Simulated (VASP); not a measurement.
Set up this calculation in VASP 6.6.1, as the native input.

```
Task                   : single point
Functional             : PBEsol
Dispersion             : D3(BJ)
Potentials or basis    : VASP PAW PBE potentials, release 64 (S, W_sv)
Cutoff                 : 520 eV
k mesh                 : 12 × 12 × 1
Occupations            : gaussian, width 0.04 eV
Spin                   : no spin polarisation
Dipole correction      : yes
Further INCAR settings : ALGO = Normal; EDIFF = 1e-07; NBANDS = 20
```

The structure of WS2 lies in POSCAR:

```
WS2
1.0
    3.1236330269      0.0000000000      0.0000000000
   -1.5618165135      2.7051455534      0.0000000000
    0.0000000000      0.0000000000     27.4354155915
S W
2 1
Direct
    0.6666666667      0.3333333333      0.6176666098
    0.6666666667      0.3333333333      0.7334612600
    0.0000000000      1.0000000000      0.6763158037
```

The cell was built by a generator and needn't be a form met in nature.

These files were run (other wordings do the same):

INCAR

```
  PREC = Accurate
  ENCUT = 520
  EDIFF = 1E-7
  ISMEAR = 0
  SIGMA = 0.04
  LREAL = False
  LASPH = True
  NELM = 100
  ALGO = Normal
  ISIF = 2
  LWAVE = False
  LCHARG = True
  LDIPOL = True
  IDIPOL = 3
  DIPOL = 0.5 0.5 0.676
  GGA = PS
  IVDW = 12
  LELF = True
  LVHAR = True
  LVACPOTAV = True
  NBANDS = 20
```

KPOINTS

```
regular mesh
0
Gamma
  12 12 1
```

Potentials or basis: VASP PAW PBE potentials, release 64 (S, W_sv).

Run with:

```bash
$ cat potpaw_PBE.64/S/POTCAR potpaw_PBE.64/W_sv/POTCAR > POTCAR
$ mpirun -np 1 vasp_std > vasp.out
```

Results of the run:

The largest force is 0.682 eV/Å, the band gap on the k mesh is 1.92 eV, indirect (least direct gap 2.08 eV) and the dispersion energy per atom is -0.252 eV. The ionisation potential of the upper face is 5.67 eV.

Caveat: the PAW data sets were made with another functional, which shifts forces and pressure a little; spin-orbit coupling is left out, which moves the levels of the heavy elements.

It took 2.1 min on 1 thread of Intel(R) Xeon(R) Platinum 8259CL CPU @ 2.50GHz (Skylake/Cascade Lake) (shared host), peak memory 0.38 GiB.
